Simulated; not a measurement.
Level of theory: DFT PBE, scalar-relativistic, plane waves, PAW. All cells share a 420 eV cutoff and Γ-centred k meshes spaced at most about 0.3 Å⁻¹ (about 0.25 or finer for metals, 2π included). No spin polarisation in the final relaxations.

All energies are static (0 K, no zero-point motion).

Two forms of Sn2As were relaxed alike.

A. Space group Fm-3m (No. 225), cubic, a = 7.032 Å. Sn has 4 As at 3.04 Å and 6 Sn at 3.52 Å; As is surrounded by 8 Sn at 3.04 Å.

B. Space group P6/mmm (No. 191), hexagonal, a = 5.275 Å, c = 3.111 Å. Around Sn lie 5 Sn at 3.05–3.11 Å and 6 As at 3.42 Å; As has 2 As at 3.11 Å and 12 Sn at 3.42 Å.

Question: Which is lower in energy, and by how much?

Answer: A is lower, by 90 meV/atom. A has the anti-fluorite type, space group Fm-3m (No. 225), 29.0 Å³/atom and no gap on its mesh; B has space group P6/mmm (No. 191), 25.0 Å³/atom and no gap. Counting As atoms around Sn (those within 1.25 times the shortest such distance or 1.15 times the sum of covalent radii, 1.27 where that leaves under three; the shortest distance is added where it exceeds 1.18 times the sum of covalent radii), A has Sn 4 from 3.0 Å and B has Sn 6 from 3.4 Å. The lower one is the more open, so pressure narrows the difference. Even the lower one lies +0.18 eV/atom against the reference forms of the elements (uncorrected), so neither is stable at this level. Both come from invented guesses. A third cell relaxed alike, in P-3m1, lies 190 meV/atom below the lower of the two.

In Fm-3m, P6/mmm an odd number of electrons in the primitive cell allows no gap without spin; a larger cell or a magnetic state could open one. A magnetic state wasn't ruled out in cells without spin, among them Fm-3m, P6/mmm. Cells relaxed within their symmetry can be saddle points.

Cost: 3 of the runs behind this (PBE cell relaxation; inputs of 3 atoms) took 68 s to 3.4 min of wall time each, on one thread of Intel Xeon at 2.5 GHz (Skylake/Cascade Lake). Launch command: `dft run input.yaml --threads 1 --pin off --max-ram 2560MiB --backend cpu --events-out ev --progress --plain --runs-dir out`. The hosts were shared with other jobs. The program was a development build.
